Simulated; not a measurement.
BeBr₂ built on the CdI2 prototype, relaxed with r2SCAN+rVV10: the symmetry is P-3m1 (No. 164, trigonal); a = 3.485 Å, c = 6.100 Å in the conventional setting, 21.39 Å³ an atom. Be has 6 Br at 2.43 Å; Br has 3 Be at 2.43 Å. The primitive cell holds 3 atoms in 64.17 Å³. No spin polarisation and no zero-point or thermal motion; the cell was built from a prototype and may be hypothetical.

Computed values: r2SCAN gives 4.82 eV and r2SCAN0 (25 %) 6.42 eV. HSE06 (6×6×4) gives a least gap of 5.33 eV and a least direct gap of 5.87 eV.

Problem. What is the density?

Solution. The cell holds 1 Be, 2 Br: M = 1×9.012 + 2×79.904 = 168.82 u in V = 64.17 Å³. ρ = 1.66054 × M/V = 1.66054 × 168.82/64.17 = 4.369 g/cm³, for the static r2SCAN+rVV10 lattice.

Problem. Interpolate to r2SCANh, with 10 % exact exchange.

Solution. 4.82 + (6.42 − 4.82) × 0.10/0.25 = 5.46 eV; the run gives 5.46 eV (0.00 eV against the interpolation).

Problem. At what wavelength does absorption set in by HSE06, excitons left aside?

Solution. λ = 1239.84 eV nm/E: 233 nm for the least gap, where it needs phonons and is weak, and 211 nm for direct transitions. That lies in the ultraviolet, so by this gap the crystal is transparent to visible light.

The runs are scalar-relativistic, without spin-orbit coupling.

The meshes of the hybrids are coarse, so their gaps aren't converged to the digits shown.

Timing: 8 timed runs behind this (inputs of 3 atoms) took 2.4 s to 1.8 min of wall time each (median 20 s), on 2 threads of Arm Neoverse V1. For example: r2SCAN single point, 5.5 s; r2SCAN+rVV10 relaxation, 27 s; HSE06 single point, 62 s; r2SCANh single point, 99 s; r2SCAN0 single point, 1.8 min. The times give a sense of scale, and aren't a controlled comparison. The hosts were shared, so the times are rough. The program was a development build.
